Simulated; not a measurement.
A generator proposed this cell of CrCoC6N6.

```xyz
14
Lattice="0.0000 5.1170 5.1170 5.1170 0.0000 5.1170 5.1170 5.1170 0.0000" Properties=species:S:1:pos:R:3 pbc="T T T"
Cr    5.1170    5.1170    5.1170
Co    0.0000    0.0000    0.0000
C     1.9170    5.1170    5.1170
C     5.1170    1.9170    5.1170
C     5.1170    5.1170    1.9170
C     8.3170    5.1170    5.1170
C     5.1170    8.3170    5.1170
C     5.1170    5.1170    8.3170
N     3.0870    5.1170    5.1170
N     5.1170    3.0870    5.1170
N     5.1170    5.1170    3.0870
N     7.1470    5.1170    5.1170
N     5.1170    7.1470    5.1170
N     5.1170    5.1170    7.1470
```

Computed with an electronic-structure code, DFT PBE, scalar-relativistic, plane waves, PAW. Plane waves to 420 eV, a k mesh through Γ of 4×4×4 on the computed 14-atom cell and Gaussian smearing (0.10 eV); collinear spin from starting moments 3.0 3.0 0.0 0.0 0.0 0.0 0.0 0.0 0.0 0.0 0.0 0.0 0.0 0.0 μB.

The zero of energy is the elements' standard structures at the same level (N₂ as a molecule); no fitted shifts are applied.

**Question.** What does a single point on this coarse mesh give?

**Answer.** The pressure is -3.7 GPa (it wants to contract), the largest force is 0.21 eV/Å, and the energy is +0.18 eV/atom against the elements. The shortest distance is 1.17 Å.

**Question.** Is it a good guess?

**Answer.** A good one: relaxing gains under 0.03 eV/atom in 7 ionic steps and ends at +0.172 eV/atom on the finer mesh. The symmetry stays Fm-3m (No. 225). The volume per atom shrinks by 5.3 %, from 19.1 to 18.1 Å³. The shortest distance goes from 1.17 Å (C–N) to 1.16 Å (C–N). Conventional cell: a = 10.051 Å. Around Cr lie 6 N at 1.99 Å; around Co lie 6 C at 1.87 Å; around C lie 1 N at 1.16 Å and 1 Co at 1.87 Å; N is surrounded by 1 C at 1.16 Å and 1 Cr at 1.99 Å.

The last run used collinear spin, a 6×6×6 mesh for its 14-atom cell and Gaussian smearing of 0.02 eV. The reference form of C is held partly by dispersion forces, which this level lacks. Another magnetic order may lie lower. The relaxation can't lower the symmetry of the start, and the grade says only how near the guess is to its own end. A structure relaxed within its symmetry needn't be a true minimum.

Wall time of the runs with 14 atoms in the input, where recorded: PBE single point, 22 s; PBE cell relaxation, 3.6 min. They ran on one thread of Intel Xeon Platinum 8488C (Sapphire Rapids). Launch command: `dft run input.yaml --threads 1 --pin off --max-ram 2560MiB --backend cpu --events-out ev --progress --plain --runs-dir out`. Each time covers all that its run computed. The hosts were shared, and the program was a development build.
